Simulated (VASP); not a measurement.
Input and output of a VASP GW calculation on PBE orbitals on AlAs (zincblende)

INCAR, step 1 (ground state)

```
PREC = Accurate
LCHARG = .FALSE.
SIGMA = 0.01
GGA = PE
LASPH = .TRUE.
NELM = 120
ISMEAR = 0
LWAVE = .TRUE.
LREAL = .FALSE.
EDIFF = 1E-7
ENCUT = 400
```

INCAR, step 2 (empty bands)

```
ENCUT = 400
ISMEAR = 0
NELM = 1
LCHARG = .FALSE.
ALGO = Exact
GGA = PE
ISTART = 1
LOPTICS = .TRUE.
LREAL = .FALSE.
NBANDS = 140
EDIFF = 1E-7
SIGMA = 0.01
PREC = Accurate
LWAVE = .TRUE.
LASPH = .TRUE.
```

INCAR, step 3 (GW)

```
NELMGW = 1
ISMEAR = 0
LREAL = .FALSE.
ALGO = EVGW0
PRECFOCK = Fast
NELM = 120
LCHARG = .FALSE.
ISTART = 1
GGA = PE
ENCUTGWSOFT = 120
ENCUTGW = 120
EDIFF = 1E-7
SIGMA = 0.01
PREC = Accurate
LWAVE = .FALSE.
LASPH = .TRUE.
NOMEGA = 64
NBANDSGW = 12
ENCUT = 400
NBANDS = 140
```

KPOINTS

```
KPOINTS created by Atomic Simulation Environment
0
Gamma
4 4 4
0 0 0
```

POSCAR

```
Al As
 1.0000000000000000
    -0.0000000000000000    2.8389246377092618    2.8389246377092618
     2.8389246377092618    0.0000000000000000    2.8389246377092618
     2.8389246377092618    2.8389246377092618    0.0000000000000000
 Al  As
   1   1
Cartesian
  0.0000000000000000  0.0000000000000000  0.0000000000000000
  1.4194623188546309  1.4194623188546309  1.4194623188546309
```

VASP ran with the GW set of PAW datasets (8 valence electrons in the cell).

From OUTCAR

```
k-points           NKPTS =      8   k-points in BZ     NKDIM =     64   number of bands    NBANDS=    140

   NELECT =       8.0000    total number of electrons

   dimension x,y,z NGX =    28 NGY =   28 NGZ =   28
   dimension x,y,z NGXF=    56 NGYF=   56 NGZF=   56

  energy-cutoff  :      400.00
  volume of cell :       45.76
      direct lattice vectors                 reciprocal lattice vectors
     0.000000000  2.838924638  2.838924638    -0.176123027  0.176123027  0.176123027
     2.838924638  0.000000000  2.838924638     0.176123027 -0.176123027  0.176123027
     2.838924638  2.838924638  0.000000000     0.176123027  0.176123027 -0.176123027

 k-points in reciprocal lattice and weights: KPOINTS created by Atomic Simulation Env
   0.00000000  0.00000000  0.00000000       0.016
   0.25000000  0.00000000  0.00000000       0.125
   0.50000000  0.00000000  0.00000000       0.062
   0.25000000  0.25000000  0.00000000       0.094
   0.50000000  0.25000000  0.00000000       0.375
  -0.25000000  0.25000000  0.00000000       0.188
   0.50000000  0.50000000  0.00000000       0.047
  -0.25000000  0.50000000  0.25000000       0.094

 QP shifts <psi_nk| G(iteration)W_0 |psi_nk>: iteration 1
 for sc-GW calculations column KS-energies equals QP-energies in previous step
 and V_xc(KS)=  KS-energies - (<T + V_ion + V_H > + <T+V_H+V_ion>^1  + <V_x>^1)

 k-point   1 :       0.0000    0.0000    0.0000
  band No.  KS-energies  QP-energies   sigma(KS)   V_xc(KS)     V^pw_x(r,r')   Z            occupation Imag(sigma)

      1      -8.4253      -8.9298     -11.6687     -10.8841     -17.8604       0.6431       2.0000       1.0504
      2       3.3926       2.8062     -12.0281     -11.2623     -13.2743       0.7657       2.0000       0.0433
      3       3.3926       2.8062     -12.0281     -11.2623     -13.2743       0.7657       2.0000       0.0433
      4       3.3926       2.8062     -12.0281     -11.2623     -13.2743       0.7657       2.0000       0.0433
      5       5.3616       5.7701      -9.3941      -9.9237      -5.5246       0.7714       0.0000      -0.0587
      6       7.6358       7.7985      -8.9062      -9.1222      -4.5397       0.7530       0.0000      -0.0791
      7       7.6358       7.7985      -8.9062      -9.1222      -4.5397       0.7530       0.0000      -0.0791
      8       7.6358       7.7985      -8.9062      -9.1222      -4.5397       0.7530       0.0000      -0.0791
      9      12.1958      12.1256      -7.5738      -7.4817      -2.2318       0.7626       0.0000      -0.2657
     10      12.3607      12.4718      -8.9038      -9.0535      -3.6564       0.7416       0.0000      -0.2070
     11      12.3607      12.4718      -8.9038      -9.0535      -3.6564       0.7416       0.0000      -0.2070
     12      14.7720      14.6504      -7.7513      -7.5883      -1.9939       0.7460       0.0000      -0.4996

 k-point   2 :       0.2500    0.0000    0.0000
  band No.  KS-energies  QP-energies   sigma(KS)   V_xc(KS)     V^pw_x(r,r')   Z            occupation Imag(sigma)

      1      -7.8526      -8.3506     -11.8150     -11.0741     -17.7914       0.6722       2.0000       0.9985
      2       0.0115      -0.6118     -11.0890     -10.2317     -13.3046       0.7270       2.0000       0.0928
      3       2.9141       2.3053     -11.8514     -11.0521     -13.1956       0.7617       2.0000       0.0465
      4       2.9141       2.3053     -11.8514     -11.0521     -13.1956       0.7617       2.0000       0.0465
      5       5.9483       6.1996      -9.0094      -9.3374      -5.0412       0.7661       0.0000      -0.0623
      6       8.2600       8.4178      -8.9114      -9.1217      -4.3781       0.7504       0.0000      -0.0941
      7       8.2600       8.4178      -8.9114      -9.1217      -4.3781       0.7504       0.0000      -0.0941
      8       9.7806       9.9886      -9.5288      -9.8096      -4.7303       0.7404       0.0000      -0.1337
      9      11.6600      11.7079      -8.5833      -8.6473      -3.4340       0.7479       0.0000      -0.2069
     10      11.6600      11.7079      -8.5833      -8.6473      -3.4340       0.7479       0.0000      -0.2069
     11      12.7433      12.5910      -7.4198      -7.2163      -2.0106       0.7484       0.0000      -0.3025
     12      15.6822      15.6763      -8.2320      -8.2240      -2.2957       0.7362       0.0000      -0.5121

 k-point   3 :       0.5000    0.0000    0.0000
  band No.  KS-energies  QP-energies   sigma(KS)   V_xc(KS)     V^pw_x(r,r')   Z            occupation Imag(sigma)

      1      -7.0176      -7.4649     -12.1654     -11.5132     -17.8244       0.6859       2.0000       0.8754
      2      -2.1584      -2.8271     -10.5590      -9.5944     -13.8552       0.6932       2.0000       0.2192
      3       2.5688       1.9360     -11.8070     -10.9746     -13.2852       0.7603       2.0000       0.0496
      4       2.5688       1.9360     -11.8070     -10.9746     -13.2852       0.7603       2.0000       0.0496
      5       5.4788       5.7021      -8.9347      -9.2245      -5.0885       0.7705       0.0000      -0.0583
      6       8.0389       8.1575      -8.5772      -8.7342      -4.1262       0.7553       0.0000      -0.0876
      7       8.0389       8.1575      -8.5772      -8.7342      -4.1262       0.7553       0.0000      -0.0876
      8      11.1113      10.9753      -7.7035      -7.5216      -2.4565       0.7474       0.0000      -0.2243
      9      14.5082      14.5487      -9.0118      -9.0665      -3.2410       0.7404       0.0000      -0.4182
     10      14.8837      14.9046      -8.9048      -8.9335      -2.7442       0.7299       0.0000      -0.5210
     11      14.8837      14.9046      -8.9048      -8.9335      -2.7442       0.7299       0.0000      -0.5210
     12      15.4018      15.4362      -9.3986      -9.4449      -3.4589       0.7423       0.0000      -0.5188

 k-point   4 :       0.2500    0.2500    0.0000
  band No.  KS-energies  QP-energies   sigma(KS)   V_xc(KS)     V^pw_x(r,r')   Z            occupation Imag(sigma)

      1      -7.6548      -8.1436     -11.8533     -11.1389     -17.7648       0.6843       2.0000       0.9843
      2       0.1773      -0.4042     -11.3224     -10.5255     -13.4535       0.7297       2.0000       0.0877
      3       2.0548       1.4057     -11.4898     -10.6275     -13.0610       0.7526       2.0000       0.0510
      4       2.0548       1.4057     -11.4898     -10.6275     -13.0610       0.7526       2.0000       0.0510
      5       5.9469       6.0109      -8.3670      -8.4503      -4.3999       0.7686       0.0000      -0.0632
      6       7.1274       7.2834      -8.7938      -8.9985      -4.6223       0.7623       0.0000      -0.0729
      7      10.1671      10.3549      -9.4624      -9.7179      -4.4322       0.7352       0.0000      -0.1498
      8      10.1671      10.3549      -9.4624      -9.7179      -4.4322       0.7352       0.0000      -0.1498
      9      10.7682      10.9732      -9.1765      -9.4507      -4.2504       0.7475       0.0000      -0.1658
     10      13.4489      13.5399      -8.9519      -9.0745      -3.4205       0.7428       0.0000      -0.3125
     11      15.5514      15.5463      -8.1809      -8.1740      -2.2383       0.7398       0.0000      -0.5038
     12      16.6403      16.5194      -8.0586      -7.8982      -2.0172       0.7537       0.0000      -0.6732

 k-point   5 :       0.5000    0.2500    0.0000
  band No.  KS-energies  QP-energies   sigma(KS)   V_xc(KS)     V^pw_x(r,r')   Z            occupation Imag(sigma)

      1      -6.7884      -7.2130     -12.2112     -11.5968     -17.7991       0.6911       2.0000       0.8427
      2      -1.6446      -2.2969     -10.8488      -9.9202     -13.8994       0.7025       2.0000       0.1778
      3       0.6760       0.0034     -10.9225     -10.0096     -12.8318       0.7368       2.0000       0.0671
      4       1.7833       1.1177     -11.4775     -10.5910     -13.1650       0.7509       2.0000       0.0534
      5       5.9292       5.9893      -8.3160      -8.3938      -4.3654       0.7713       0.0000      -0.0634
      6       8.5214       8.6591      -9.1110      -9.2936      -4.6384       0.7540       0.0000      -0.0976
      7       9.7122       9.8833      -9.0828      -9.3132      -4.2079       0.7423       0.0000      -0.1339
      8      10.2783      10.4174      -9.0392      -9.2272      -3.9932       0.7398       0.0000      -0.1609
      9      13.6549      13.7130      -9.1362      -9.2158      -3.2679       0.7304       0.0000      -0.4012
     10      14.7694      14.8108      -9.0568      -9.1133      -3.0144       0.7320       0.0000      -0.4891
     11      16.2160      16.3069      -8.7538      -8.8767      -2.6736       0.7396       0.0000      -0.5887
     12      16.4257      16.4876      -9.4587      -9.5422      -3.2689       0.7418       0.0000      -0.6225

 ...
```

```
PBE gap on the mesh  : 1.43 eV
G₀W₀ gap on the mesh : 1.99 eV
```

These GW values are short of the basis and mesh limit.
